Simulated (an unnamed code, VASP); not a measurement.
# Si in two plane-wave programs, part 2 of 2

Aim: how closely do two programs agree when they are given the same cell, functional and k mesh? The cell is taken from a series of runs on this material, whose earlier steps may have relaxed, scaled, displaced or heated it; both programs get it as it stands.

VASP 6.6.1 and the unnamed code.

So far: Starting point; VASP: relaxation of cell and atoms, PBEsol, pair 1; the unnamed code: relaxation of cell and atoms, PBEsol, pair 1; Side by side.

This is not the structure that Si takes at ambient pressure and room temperature (diamond type); it is a model or a phase of other conditions.

**5. VASP: relaxation of cell and atoms, PBEsol, pair 2**

Level of this step: PBEsol; plane waves and PAW (Si) (VASP).

The relaxed volume is the usual yardstick between codes: in a stiff, nearly cubic crystal its relative difference is about their pressure difference at one cell divided by the bulk modulus. This pair takes another cell of the material, with 8 atoms against 4 for the pair before.

The input, INCAR:

```
SYSTEM = Si
PREC = Accurate
ENCUT = 500
EDIFF = 1E-07
NELM = 120
ISMEAR = -1
SIGMA = 0.02
LREAL = .FALSE.
ALGO = Normal
GGA = PS
NBANDS = 24
LORBIT = 11
LWAVE = .FALSE.
LCHARG = .FALSE.
ISIF = 3
IBRION = 2
NSW = 80
EDIFFG = -0.005
LASPH = .TRUE.
GGA_COMPAT = .FALSE.
NELMIN = 4
EFERMI = MIDGAP
KPAR = 4
```

The input, POSCAR:

```
Si
1.0
    3.8400000000      0.0000000000      0.0000000000
   -1.9200000000      3.3255375500      0.0000000000
    0.0000000000      0.0000000000     12.5413874800
Si
8
Direct
    0.6666666567      0.3333333233      0.6562500000
    0.6666666567      0.3333333233      0.8437500000
    0.9999999900      0.9999999900      0.9062500000
    0.9999999900      0.9999999900      0.0937500000
    0.3333333233      0.6666666567      0.1562500000
    0.3333333233      0.6666666567      0.3437500000
    0.9999999900      0.9999999900      0.4062500000
    0.9999999900      0.9999999900      0.5937500000
```

The input, KPOINTS:

```
Automatic mesh
0
Gamma
10 10 3
0 0 0
```

Potentials, in the order of the species: Si (PBE family, release 64).

Run with:

```console
$ mpirun -np 4 vasp_std
```

Numbers of over 12 decimals in the logs are rounded to 6 here.

Output:

```text
[banner, memory and clock lines left out]
running    4 mpi-ranks, on    1 nodes
[...]
[... a notice as in an earlier step ...]

 LDA part: xc-table for (Slater+PW92), standard interpolation
 POSCAR, INCAR and KPOINTS ok, starting setup
[...]
entering main loop
       N       E                     dE             d eps       ncg     rms          rms(c)
DAV:   1     0.600964097613E+02    0.60096E+02   -0.11766E+04  1344   0.106E+03
DAV:   2    -0.420116008491E+02   -0.10211E+03   -0.95533E+02  1784   0.150E+02
DAV:   3    -0.467580570738E+02   -0.47465E+01   -0.46849E+01  1784   0.305E+01
DAV:   4    -0.468381208267E+02   -0.80064E-01   -0.79893E-01  1720   0.500E+00
[...]
DAV:  11    -0.459496567700E+02    0.20235E-05   -0.85154E-06  1752   0.148E-02    0.619E-03
DAV:  12    -0.459496577341E+02   -0.96415E-06   -0.10202E-06  1728   0.495E-03    0.210E-03
DAV:  13    -0.459496577256E+02    0.85320E-08   -0.17735E-07  1464   0.218E-03
   1 F= -.45949658E+02 E0= -.45949658E+02  d E =-.459497E+02
[... from here on, the cycles between the ionic steps are left out ...]
   2 F= -.45952475E+02 E0= -.45952475E+02  d E =-.281719E-02
   3 F= -.45953040E+02 E0= -.45953040E+02  d E =-.338189E-02
   4 F= -.45953751E+02 E0= -.45953750E+02  d E =-.710888E-03
   5 F= -.45953752E+02 E0= -.45953752E+02  d E =-.712006E-03
   6 F= -.45953770E+02 E0= -.45953770E+02  d E =-.179814E-04
 trial-energy change:   -0.000018  1 .order   -0.000017   -0.000030   -0.000004
 step:   1.0612(harm=  1.0936)  dis= 0.00037  next Energy=   -45.953770 (dE=-0.183E-04)
 reached required accuracy - stopping structural energy minimisation
```

Hardware: 4 MPI ranks of AMD EPYC 9R45 (Zen 5), shared host.

From OUTCAR (step 5):

```text
  Total        0.0074980      0.0074980      0.0190614      0.0000000      0.0000000      0.0000000
  in kB        0.0749124      0.0749124      0.1904423      0.0000000      0.0000000      0.0000000
  external PRESSURE =       0.1134224 kB  Pullay stress =       0.0000000 kB

 POSITION                                       TOTAL-FORCE (eV/Angst)
 -----------------------------------------------------------------------------------
      1.91720      1.10690      8.26062         0.000000     -0.000000      0.004128
      1.91720      1.10690     10.63091        -0.000000      0.000000     -0.004128
      1.91720      3.32069     11.41990         0.000000     -0.000000      0.000220
      1.91720      3.32069      1.17445        -0.000000      0.000000     -0.000220
     -0.00000      2.21379      1.96344         0.000000     -0.000000      0.004128
     -0.00000      2.21379      4.33373        -0.000000      0.000000     -0.004128
      1.91720      3.32069      5.12273        -0.000000      0.000000      0.000220
      1.91720      3.32069      7.47162        -0.000000     -0.000000     -0.000220
 -----------------------------------------------------------------------------------
    total drift:                                0.000008      0.000013     -0.000000

  FREE ENERGIE OF THE ION-ELECTRON SYSTEM (eV)
  ---------------------------------------------------
  free  energy   TOTEN  =       -45.9537696041 eV

  energy  without entropy=      -45.9537694760  energy(sigma->0) =      -45.95376954

[... 1 part as in an earlier step ...]

[... 3 further parts left out ...]
[key lines of the parts left out:]
E-fermi :   6.1085
```

**6. The unnamed code: relaxation of cell and atoms, PBEsol, pair 2**

The same cell, functional, mesh and smearing now go to the unnamed code.

The cell is taken from a series of runs on this material, whose earlier steps may have relaxed, scaled, displaced or heated it; both programs get it as it stands.

The input, input.yaml:

```yaml
crystal:
  lattice:
    - [3.84, 0.0, 0.0]
    - [-1.92, 3.32553755, 0.0]
    - [0.0, 0.0, 12.54138748]
  atoms:
    - { symbol: Si, position: [0.66666667, 0.33333333, 0.65625] }
    - { symbol: Si, position: [0.66666667, 0.33333333, 0.84375] }
    - { symbol: Si, position: [0.0, 0.0, 0.90625] }
    - { symbol: Si, position: [0.0, 0.0, 0.09375] }
    - { symbol: Si, position: [0.33333333, 0.66666667, 0.15625] }
    - { symbol: Si, position: [0.33333333, 0.66666667, 0.34375] }
    - { symbol: Si, position: [0.0, 0.0, 0.40625] }
    - { symbol: Si, position: [0.0, 0.0, 0.59375] }
kpoints:
  mp_grid: { grid: [10, 10, 3] }
scf:
  occupations: { method: fermi_dirac, width: 0.02 }
hamiltonian:
  xc: pbesol
  pseudopotentials: { kind: paw, paw: { folder: soft_1 }, xc_functional: pbe }
basis:
  ecutwfc: 600
output:
  forces: true
  stress: true
relax:
  f_tol: 0.005
  max_steps: 70
  cell: { stress_tol: 0.02, p_target: 0 }
```

Run with:

```console
$ dft run input.yaml --threads 4 --pin off --max-ram 10240MiB --backend cpu --events-out ev --progress --plain --runs-dir out
```

Output:

```text
[...]
Crystal: 8 atoms, lattice volume = 160.154 Å³
Basis set: ecut = 600 eV, 5373 PW (Γ), exchange–correlation on 64×64×216 points (8 copies of the dense FFT grid, shifted against one another)
Bands: 24, of which v1, the nominal top of the filled ones, is band 16 counted from 1 (15 counted from 0)
Symmetry: 24 space group operations
[...]
k-points: 28 of 300
[...]
- [-1.916350, 3.319215, 0]
    - [0, 0, 12.590898]
  atoms:
    - { symbol: Si, position: [0.666667, 0.333333, 0.655919] }
    - { symbol: Si, position: [0.666667, 0.333333, 0.844081] }
    - { symbol: Si, position: [0, 0, 0.906754] }
    - { symbol: Si, position: [0, 0, 0.093246] }
    - { symbol: Si, position: [0.333333, 0.666667, 0.155919] }
    - { symbol: Si, position: [0.333333, 0.666667, 0.344081] }
    - { symbol: Si, position: [0, 0, 0.406754] }
    - { symbol: Si, position: [0, 0, 0.593246] }
[key lines of the parts left out:]
SCF converged after 4 iterations
Free energy (F): -4971.937358 eV
Fermi energy:    6.505141 eV
P = ⅓ Tr σ = 0.0016 GPa (0.016 kbar)
```

Together with a second run for the bands and any earlier pass of the relaxation (not shown), it took 19 s on 4 threads of Arm Neoverse V1, shared host.

**7. Comparison**

Compared:

| quantity | unnamed code | VASP | difference |
| --- | --- | --- | --- |
| volume (Å³) | 160.18 | 160.36 | -0.12 % |
| edge a after relaxation, in the typed setting (Å) | 3.833 | 3.834 | -0.04 % |
| edge c after relaxation, in the typed setting (Å) | 12.591 | 12.594 | -0.03 % |

**8. The unnamed code: relaxation of cell and atoms, PBEsol, pair 3**

The relaxed volume is the usual yardstick between codes: in a stiff, nearly cubic crystal its relative difference is about their pressure difference at one cell divided by the bulk modulus. This pair takes another cell of the material, with 12 atoms against 8 for the pair before.

The cell is taken from a series of runs on this material, whose earlier steps may have relaxed, scaled, displaced or heated it; both programs get it as it stands.

input.yaml, the sections that differ from step 6:

```yaml
crystal:
  lattice:
    - [3.84, 0.0, 0.0]
    - [-1.92, 3.32553755, 0.0]
    - [0.0, 0.0, 18.81208122]
  atoms:
    - { symbol: Si, position: [0.0, 0.0, 0.6875] }
    - { symbol: Si, position: [0.0, 0.0, 0.8125] }
    - { symbol: Si, position: [0.33333333, 0.66666667, 0.85416667] }
    - { symbol: Si, position: [0.33333333, 0.66666667, 0.97916667] }
    - { symbol: Si, position: [0.66666667, 0.33333333, 0.02083333] }
    - { symbol: Si, position: [0.66666667, 0.33333333, 0.14583333] }
    - { symbol: Si, position: [0.0, 0.0, 0.1875] }
    - { symbol: Si, position: [0.0, 0.0, 0.3125] }
    - { symbol: Si, position: [0.66666667, 0.33333333, 0.35416667] }
    - { symbol: Si, position: [0.66666667, 0.33333333, 0.47916667] }
    - { symbol: Si, position: [0.33333333, 0.66666667, 0.52083333] }
    - { symbol: Si, position: [0.33333333, 0.66666667, 0.64583333] }
kpoints:
  mp_grid: { grid: [10, 10, 2] }
# scf, hamiltonian, basis, output, relax: as in step 6
```

Output:

```text
[...]
Crystal: 12 atoms, lattice volume = 240.231 Å³
Basis set: ecut = 600 eV, 8073 PW (Γ), exchange–correlation on 64×64×320 points (8 copies of the dense FFT grid, shifted against one another)
Bands: 36, of which v1, the nominal top of the filled ones, is band 24 counted from 1 (23 counted from 0)
Symmetry: 24 space group operations
[...]
k-points: 28 of 200
[...]
- { symbol: Si, position: [0.666667, 0.333333, 0.020805] }
    - { symbol: Si, position: [0.666667, 0.333333, 0.145396] }
    - { symbol: Si, position: [0, 0, 0.187181] }
    - { symbol: Si, position: [0, 0, 0.312819] }
    - { symbol: Si, position: [0.666667, 0.333333, 0.354604] }
    - { symbol: Si, position: [0.666667, 0.333333, 0.479195] }
    - { symbol: Si, position: [0.333333, 0.666667, 0.520805] }
    - { symbol: Si, position: [0.333333, 0.666667, 0.645396] }
[key lines of the parts left out:]
SCF converged after 5 iterations
Free energy (F): -7457.921302 eV
Fermi energy:    6.466153 eV
P = ⅓ Tr σ = 0.0005 GPa (0.005 kbar)
```

Together with a second run for the bands and any earlier pass of the relaxation (not shown), it took 37 s on 4 threads of Arm Neoverse V1, shared host.

**9. VASP: relaxation of cell and atoms, PBEsol, pair 3**

The same cell, functional, mesh and smearing now go to VASP, with its own data sets.

Changes to INCAR since step 5:

```diff
@@ -10,3 +10,3 @@
 GGA = PS
-NBANDS = 24
+NBANDS = 36
 LORBIT = 11
```

The input, POSCAR:

```
Si
1.0
    3.8400000000      0.0000000000      0.0000000000
   -1.9200000000      3.3255375500      0.0000000000
    0.0000000000      0.0000000000     18.8120812200
Si
12
Direct
    0.0000000000      0.0000000000      0.6875000000
    0.0000000000      0.0000000000      0.8125000000
    0.3333333333      0.6666666667      0.8541666700
    0.3333333333      0.6666666667      0.9791666700
    0.6666666667      0.3333333333      0.0208333300
    0.6666666667      0.3333333333      0.1458333300
    0.0000000000      0.0000000000      0.1875000000
    0.0000000000      0.0000000000      0.3125000000
    0.6666666667      0.3333333333      0.3541666700
    0.6666666667      0.3333333333      0.4791666700
    0.3333333333      0.6666666667      0.5208333300
    0.3333333333      0.6666666667      0.6458333300
```

The input, KPOINTS:

```
Automatic mesh
0
Gamma
10 10 2
0 0 0
```

Run with:

```console
$ mpirun -np 4 vasp_std
```

Output:

```text
[banner, memory and clock lines left out]
running    4 mpi-ranks, on    1 nodes
[...]
[... a notice as in an earlier step ...]

 LDA part: xc-table for (Slater+PW92), standard interpolation
 POSCAR, INCAR and KPOINTS ok, starting setup
[...]
entering main loop
       N       E                     dE             d eps       ncg     rms          rms(c)
DAV:   1     0.103808060553E+03    0.10381E+03   -0.17775E+04  2016   0.107E+03
DAV:   2    -0.610211684882E+02   -0.16483E+03   -0.15435E+03  2556   0.159E+02
DAV:   3    -0.701050058812E+02   -0.90838E+01   -0.89356E+01  2644   0.337E+01
DAV:   4    -0.702720629397E+02   -0.16706E+00   -0.16637E+00  2536   0.575E+00
[...]
DAV:  11    -0.689420603717E+02    0.26323E-05   -0.16574E-05  2508   0.170E-02    0.843E-03
DAV:  12    -0.689420615483E+02   -0.11765E-05   -0.12349E-06  2520   0.444E-03    0.418E-03
DAV:  13    -0.689420616021E+02   -0.53847E-07   -0.29744E-07  2176   0.232E-03
   1 F= -.68942062E+02 E0= -.68942061E+02  d E =-.689421E+02
[... from here on, the cycles between the ionic steps are left out ...]
   2 F= -.68944606E+02 E0= -.68944606E+02  d E =-.254436E-02
   3 F= -.68944955E+02 E0= -.68944955E+02  d E =-.289305E-02
   4 F= -.68945780E+02 E0= -.68945780E+02  d E =-.825557E-03
   5 F= -.68945794E+02 E0= -.68945794E+02  d E =-.839528E-03
   6 F= -.68945938E+02 E0= -.68945937E+02  d E =-.143394E-03
   7 F= -.68945941E+02 E0= -.68945941E+02  d E =-.147207E-03
   8 F= -.68945944E+02 E0= -.68945944E+02  d E =-.149749E-03
   9 F= -.68945960E+02 E0= -.68945959E+02  d E =-.156329E-04
 trial-energy change:   -0.000016  1 .order   -0.000012   -0.000035    0.000012
 step:   0.8393(harm=  0.7629)  dis= 0.00031  next Energy=   -68.945961 (dE=-0.167E-04)
 reached required accuracy - stopping structural energy minimisation
```

From OUTCAR (step 9):

```text
  Total       -0.0215917     -0.0215917     -0.0224079      0.0000000      0.0000000      0.0000000
  in kB       -0.1437363     -0.1437363     -0.1491696      0.0000000      0.0000000      0.0000000
  external PRESSURE =      -0.1455474 kB  Pullay stress =       0.0000000 kB

 POSITION                                       TOTAL-FORCE (eV/Angst)
 -----------------------------------------------------------------------------------
      1.91875      3.32337     12.96832         0.000000     -0.000000     -0.004463
     -1.91875      3.32337     15.33878         0.000000      0.000000      0.004463
     -0.00000      2.21558     16.12767        -0.000000     -0.000000     -0.002172
     -0.00000      2.21558     18.47877         0.000000      0.000000      0.000591
      1.91875      1.10779      0.39263        -0.000000      0.000000     -0.000591
      1.91875      1.10779      2.74373         0.000000      0.000000      0.002172
      3.83750      0.00000      3.53262        -0.000000     -0.000000     -0.004463
      0.00000     -0.00000      5.90308        -0.000000      0.000000      0.004463
      1.91875      1.10779      6.69197         0.000000      0.000000     -0.002172
      1.91875      1.10779      9.04307        -0.000000      0.000000      0.000591
     -0.00000      2.21558      9.82833         0.000000      0.000000     -0.000591
     -0.00000      2.21558     12.17943        -0.000000     -0.000000      0.002172
 -----------------------------------------------------------------------------------
    total drift:                               -0.000000     -0.000000     -0.000000

  FREE ENERGIE OF THE ION-ELECTRON SYSTEM (eV)
  ---------------------------------------------------
  free  energy   TOTEN  =       -68.9459595595 eV

  energy  without entropy=      -68.9459593702  energy(sigma->0) =      -68.94595946

[... 1 part as in an earlier step ...]

[... 3 further parts left out ...]
[key lines of the parts left out:]
E-fermi :   6.0688
```

**10. Side by side**

Both answers:

| quantity | unnamed code | VASP | difference |
| --- | --- | --- | --- |
| volume (Å³) | 240.33 | 240.68 | -0.14 % |
| edge a after relaxation, in the typed setting (Å) | 3.836 | 3.837 | -0.04 % |
| edge c after relaxation, in the typed setting (Å) | 18.862 | 18.871 | -0.05 % |

**11. Summary of results**

| Property | Result |
| --- | --- |
| difference in volume (relaxation of cell and atoms, PBEsol, pair 1) | -0.090 % |
| difference in volume (relaxation of cell and atoms, PBEsol, pair 2) | -0.12 % |
| difference in volume (relaxation of cell and atoms, PBEsol, pair 3) | -0.14 % |

**Reading.** The difference in volume is -0.14 % (relaxation of cell and atoms, PBEsol, pair 3), within the 1.2 % picked in this series as the mark of a large difference, as far as the stopping tolerances let one tell. VASP runs on this material, other cells and data sets included, that failed, so that no pair exists: relaxation of cell and atoms, PBEsol (timeout). 2 further pairs of this series are not shown here. How closely two codes agree says nothing of how well the functional describes the real material.

[Lines on the potential files, build, host, timing and source positions are cut from VASP's logs without a mark.]

[Logs are printed without paths, hosts, clocks, repeated set-up lines and the standing remarks that a program may print on its own settings, such as how far it seeks lower states.]

[Hosts, paths, dates, database ids (printed as entryN), source tags and the programs' standing remarks are cut or masked in the printed files.]

[VASP runs that did not converge can be left out without a line of their own.]
